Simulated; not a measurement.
The cell is Al₃InSb₄, ordered on the zincblende lattice (Amm2) with 8 atoms a cell; cell and atoms were relaxed with r2SCAN. It is orthorhombic, Amm2 (No. 38); conventional cell a = 4.434 Å, b = 8.868 Å, c = 12.531 Å, 30.79 Å³ an atom. Around Al lie 4 Sb at 2.69–2.71 Å; around Al lie 4 Sb at 2.66–2.71 Å; around In lie 4 Sb at 2.78–2.80 Å; around Sb lie 4 Al at 2.71 Å; around Sb lie 3 Al at 2.68–2.69 Å and 1 In at 2.80 Å; around Sb lie 2 Al at 2.66 Å and 2 In at 2.78 Å.

The questions ask for values computed with a PAW code on this geometry. The calculation is spin-unpolarised, and the structure need not be a phase that has been made.

(1) Is there a gap with PBE, and of what kind?

(2) Estimate the gap with r2SCAN on 6×4×4.

(3) What does HSE06 give for the gap (4×2×2 mesh)?

(4) Roughly how does the cost of the HSE06 run (4×2×2) compare with r2SCAN's (6×4×4)?

## Answers

(1) The PBE gap is direct at Γ: 0.85 eV. The lowest empty level at T lies only 1 meV higher, so the place of the conduction bottom isn't settled.

(2) With r2SCAN the valence top lies at Γ and the conduction bottom at T, 1.16 eV higher; the smallest vertical gap, at Γ, is 1.18 eV. The lowest empty level at Γ lies only 22 meV higher, so the place of the conduction bottom isn't settled. The gap differs by +0.31 eV from PBE's.

(3) The HSE06 gap is indirect, 1.46 eV (Γ to T), below the direct gap of 1.47 eV at Γ. Least and direct gap differ so little that the kind isn't settled. The lowest empty level at Γ lies only 4 meV higher, so the place of the conduction bottom isn't settled. The gap differs by +0.61 eV from PBE's.

(4) About 8 times as much (4 core-minutes against 27 core-seconds, on 4 threads of AMD EPYC 9R45 96-Core Processor (Zen 5), with other jobs on the host).

Spin-orbit coupling is left out, which matters wherever the heavy atoms make up the band edges.

The meshes of the hybrids are coarse, so their gaps aren't converged to the digits shown.
